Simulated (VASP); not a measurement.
Write the native input for VASP 6.6.1 that does the following.

```
Task                   : relaxation of cell and atoms
Functional             : PBEsol
Potentials or basis    : VASP PAW PBE potentials, release 64 (Co)
Cutoff                 : 600 eV
k mesh                 : 21 × 21 × 10
Occupations            : gaussian, width 0.1 eV
Spin                   : no spin polarisation
Further INCAR settings : ALGO = Fast; EDIFF = 1e-07; IBRION = 2; EDIFFG = -0.005; NSW = 90; ISIF = 3
```

The structure of Co lies in POSCAR:

```
Co
1.0
    2.5070000000      0.0000000000      0.0000000000
   -1.2535000000      2.1711256900      0.0000000000
    0.0000000000      0.0000000000      4.0700000000
Co
2
Direct
    0.3333333300      0.6666666700      0.2500000000
    0.6666666700      0.3333333300      0.7500000000
```

The input as run:

INCAR

```
  ALGO = Fast
  EDIFF = 1E-7
  EDIFFG = -0.005
  ENCUT = 600
  GGA = PS
  IBRION = 2
  ISIF = 3
  ISMEAR = 0
  LASPH = True
  LCHARG = False
  LREAL = False
  LWAVE = False
  NELM = 150
  NSW = 90
  PREC = Accurate
  SIGMA = 0.1
```

KPOINTS

```
k-points
0
Gamma
  21 21 10
```

Potentials or basis: VASP PAW PBE potentials, release 64 (Co).

Run with:

```console
$ cat potpaw_PBE.64/Co/POTCAR > POTCAR
$ mpirun -np 1 vasp_std > vasp.out
```

Results of the run:

The relaxed volume is 9.86 Å³/atom. The relaxed cell is a = 2.417 Å, b = 2.417 Å, c = 3.898 Å, α = 90.00°, β = 90.00°, γ = 120.00°. The space group after relaxing (to 0.05 Å) is P6_3/mmc (No. 194), the energy gained by relaxing is 107.2 meV/atom and the ionic steps are 11. The pressure after relaxing is 0.0 GPa and the band gap on the k mesh is none (metal or under the smearing width).

Caveat: the PAW data sets were made with another functional, which shifts forces and pressure a little; the run has no spin polarisation.

Wall time 4.7 min on 1 thread of Intel(R) Xeon(R) 6975P-C (Granite Rapids), on a shared host, peak memory 0.23 GiB.
